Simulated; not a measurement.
The cell is a 6-atom cell of SrCaF₄ built on the fluorite structure (relaxed group R-3m); cell and atoms were relaxed with r2SCAN. Space group R-3m (No. 166), trigonal; a = 3.979 Å, c = 19.409 Å in the conventional setting, 14.78 Å³ an atom. Sr has 8 F at 2.47–2.51 Å; F has 3 Ca at 2.41 Å and 1 Sr at 2.51 Å; F has 1 Ca at 2.34 Å and 3 Sr at 2.47 Å; Ca has 8 F at 2.34–2.41 Å.

```
Sr F Ca
1.0
     1.98940    1.14858    6.46969
    -1.98940    1.14858    6.46969
     0.00000   -2.29717    6.46969
Sr F Ca
1 4 1
Direct
  0.00000 0.00000 0.00000
  0.12919 0.12919 0.12919
  0.37942 0.37942 0.37942
  0.62058 0.62058 0.62058
  0.87081 0.87081 0.87081
  0.50000 0.50000 0.50000
```

4 runs of a plane-wave code on this cell differ in the functional (and in the settings that go with it). Levels are in eV from each run's valence top; v1 is the last filled band, c1 the first empty one.

Run A, mean stress +2.8 GPa (compression positive):
```
point     v2     v1    c1    c2
    Γ  -0.20  -0.20  6.99  9.20
    T  -0.27  -0.27  8.15  8.44
   H₂  -0.16  -0.14  8.46  8.48
    L  -0.22  -0.19  8.49  8.50
   S₀  -0.17  -0.12  8.41  8.53
    F  -0.33   0.00  8.03  9.39
```

Run B, mean stress +1.0 GPa (compression positive):
```
point     v2     v1     c1     c2
    Γ  -0.20  -0.20   9.04  11.82
    T  -0.27  -0.27  10.22  10.53
   H₂  -0.16  -0.14  10.67  10.73
    L  -0.22  -0.19  10.60  10.85
   S₀  -0.17  -0.11  10.64  10.77
    F  -0.33   0.00  10.22  11.93
```

Run C, mean stress +0.9 GPa (compression positive):
```
point     v2     v1     c1     c2
    Γ  -0.20  -0.20   9.81  12.62
    T  -0.28  -0.28  11.00  11.30
   H₂  -0.16  -0.14  11.47  11.53
    L  -0.22  -0.20  11.39  11.65
   S₀  -0.17  -0.12  11.43  11.56
    F  -0.33   0.00  11.01  12.73
```

Run D, mean stress 0.0 GPa (compression positive):
```
point     v2     v1    c1     c2
    Γ  -0.20  -0.20  7.62  10.01
    T  -0.27  -0.27  8.77   9.06
   H₂  -0.16  -0.13  9.04   9.08
    L  -0.21  -0.19  9.04   9.14
   S₀  -0.17  -0.11  9.00   9.12
    F  -0.32   0.00  8.60  10.19
```

**Question.** Match the runs to PBE, r2SCAN, HSE06, PBE0.

**Answer.** A is PBE, B is HSE06, C is PBE0, D is r2SCAN. In order of the gap: PBE 6.99, r2SCAN 7.62, HSE06 9.04, PBE0 9.81 eV. The stress vanishes for r2SCAN, which relaxed the cell.

Simulation only: spin-unpolarised, and no claim that this is the phase found in nature.

The stress of a hybrid is loosely converged in these runs.

Wall-clock times with 6 atoms in the input: PBE band structure, 6 s on 2 threads; r2SCAN single point, 9.8 s on 2 threads; PBE relaxation, 14 s on 2 threads; r2SCAN relaxation, 26 s on 2 threads; PBE0 single point, 37 s on one NVIDIA H100 GPU, with 2 threads; HSE06 single point, 45 s on one NVIDIA H100 GPU, with 2 threads. They ran on 2 threads of AMD EPYC 7R13 (Zen 3), plus one NVIDIA H100 GPU for 2 of the runs. Each time covers all that its run computed. The hosts were shared, so the times are rough. The program was a development build.
